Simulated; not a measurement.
## ²³Na NMR of the central transition in Na6S2ClO8F

Cell: a structure deposited in the COD, its atoms then relaxed with PBE in this cell.

```cif
data_Na6S2ClO8F
_symmetry_space_group_name_H-M 'Fm-3m'
_symmetry_Int_Tables_number 225
_cell_length_a 10.1500
_cell_length_b 10.1500
_cell_length_c 10.1500
_cell_angle_alpha 90.000
_cell_angle_beta 90.000
_cell_angle_gamma 90.000
loop_
_atom_site_label
_atom_site_type_symbol
_atom_site_symmetry_multiplicity
_atom_site_Wyckoff_symbol
_atom_site_fract_x
_atom_site_fract_y
_atom_site_fract_z
Na Na 24 e 0.2484 0.5000 0.5000
S S 8 c 0.2500 0.2500 0.2500
Cl Cl 4 a 0.0000 0.0000 0.0000
O O 32 f 0.1649 0.1649 0.1649
F F 4 b 0.5000 0.5000 0.5000
```

One atom of each set is listed; the run and its k-mesh use a cell of 18 atoms with edges of 7.18, 7.18, 7.18 Å.

All values are calculated (DFT, r2SCAN, plane waves and PAW, scalar-relativistic, 500 eV cutoff, Γ-centred 4×4×4 k-points, Fermi–Dirac smearing 0.02 eV), not measured.

²³Na has I = 3/2 and Q = 104.0 mb (Pyykkö 2018); at 9.4 T its Larmor frequency is ν₀ = 105.9 MHz. Only the quadrupole interaction is simulated: positions count from each site's isotropic chemical shift, and J coupling is left out, as are shift anisotropy and dipolar coupling, which fast spinning averages.

Problem. Simulate the second-order pattern (fast magic-angle spinning, Gaussian broadening 0.05 kHz) of site Na (1 Cl at 2.52 Å; also 4 O at 2.51 Å, 1 F at 2.55 Å).

Solution. The calculation gives C_Q = -1.50 MHz and η = 0.00, so ν_Q = 0.750 MHz and the centre of gravity lies at -5.01 ppm (-0.531 kHz).

```tsv
offset (kHz)	height
-1.374	0
-1.320	4
-1.265	6
-1.211	6
-1.157	6
-1.103	6
-1.049	7
-0.994	7
-0.940	7
-0.886	11
-0.832	74
-0.778	75
-0.723	53
-0.669	47
-0.615	44
-0.561	43
-0.506	43
-0.452	44
-0.398	47
-0.344	53
-0.290	64
-0.235	100
-0.181	81
-0.127	3
```

An axis of threefold or higher order runs through Na, so V_zz lies along it and η is zero.

The largest force is 0.7 eV/Å, so the atoms aren't at the calculated equilibrium and relaxing them would move these values.

The run took 42 s of wall time (42 s of CPU time) and 1.3 GiB at its peak, on 1 thread of Arm Neoverse V1 (aarch64; 8 cores open to the job, memory cap 2.5 GiB, no GPU), a shared host with a load of 0.4 a core.
